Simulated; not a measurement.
SrTe in the zincblende structure, relaxed with r2SCAN in a PAW code. The symmetry is F-43m (No. 216, cubic); conventional cell a = 7.450 Å, 51.68 Å³ an atom. Sr has 4 Te at 3.23 Å; Te has 4 Sr at 3.23 Å.

The axes x, y and z are those of this cell:
```yaml
crystal:
  lattice:
    - [0.00000, 3.72483, 3.72483]
    - [3.72483, 0.00000, 3.72483]
    - [3.72483, 3.72483, 0.00000]
  atoms:
    - { symbol: Sr, position: [0.00000, 0.00000, 0.00000] }
    - { symbol: Te, position: [0.25000, 0.25000, 0.25000] }
```

Unstrained: The PBE gap is indirect, 2.766 eV (X to Γ), below the direct gap of 2.909 eV at Γ. With r2SCAN the valence top lies at U and the conduction bottom at Γ, 3.226 eV higher; the smallest vertical gap, at Γ, is 3.355 eV. The HSE06 gap is indirect, 3.558 eV (U to Γ), below the direct gap of 3.678 eV at Γ. Meshes: PBE 6×6×6, r2SCAN 6×6×6, HSE06 4×4×4. Strains are changes of length per length, and xy shears are angles. After each strain the atoms were relaxed again with r2SCAN within the symmetry that the strain leaves, so tilts or polar shifts that break it weren't tested; points keep the names that they have in the unstrained zone. Under uniaxial strain the other axes carry as much stress as the strained one: the cell is very soft in shear and may be mechanically unstable. No spin polarisation. The prototype was imposed, so other structures may be more stable.

Q: One strain changed the r2SCAN stress by xx +2.37, yy +2.37, zz +2.37 GPa (compression positive) and the gap by +0.185 eV (PBE), +0.185 eV (r2SCAN), +0.210 eV (HSE06). Which kind of strain was it, and roughly how large?

A: Isotropic -2.86 % on every length. The pattern of the stress gives the kind; the size needs the stiffness, so it is an estimate.

Q: Estimate what uniaxial -3.59 % along z, other directions held does to the gap.

A: PBE: the gap goes from 2.766 to 2.806 eV (+0.040 eV). r2SCAN: the gap goes from 3.226 to 3.274 eV (+0.048 eV); the edges move from U → Γ to X → Γ. HSE06: the gap goes from 3.558 to 3.610 eV (+0.052 eV); the edges move from U → Γ to X → Γ. The r2SCAN energy rises by 4.9 meV an atom.

Q: Estimate what xy shear, engineering strain (angle) +1.25 % does to the gap.

A: PBE: the gap goes from 2.766 to 2.742 eV (-0.024 eV).

No spin-orbit coupling is included; it can move band edges with weight on the heavy atoms by tenths of an eV.

The meshes of the hybrids are coarse, so their gaps aren't converged to the digits shown.

Cost: 13 timed runs behind this (inputs of 2 atoms) needed 2.4 to 84 s of wall time each (median 8.6 s), on 2 to 4 threads of Arm Neoverse N1 (where recorded). Of these: PBE single point (3 runs), 2.4 to 4.6 s each on 4 threads; r2SCAN single point (3 runs), 6.4 to 8.7 s each on 2 to 4 threads; PBE band structure, 7.9 s on 2 threads; PBE relaxation, 8.6 s on 2 threads; r2SCAN relaxation, 20 s on 2 threads; HSE06 single point (3 runs), 28 to 84 s each on 2 to 4 threads. Launch command of the longest: `dft run input.yaml --threads 2 --pin off --max-ram 2211MiB --backend cpu --events-out ev --progress --plain --runs-dir out`. Each time covers all that its run computed. Some hosts were shared with other jobs. The program was a development build.
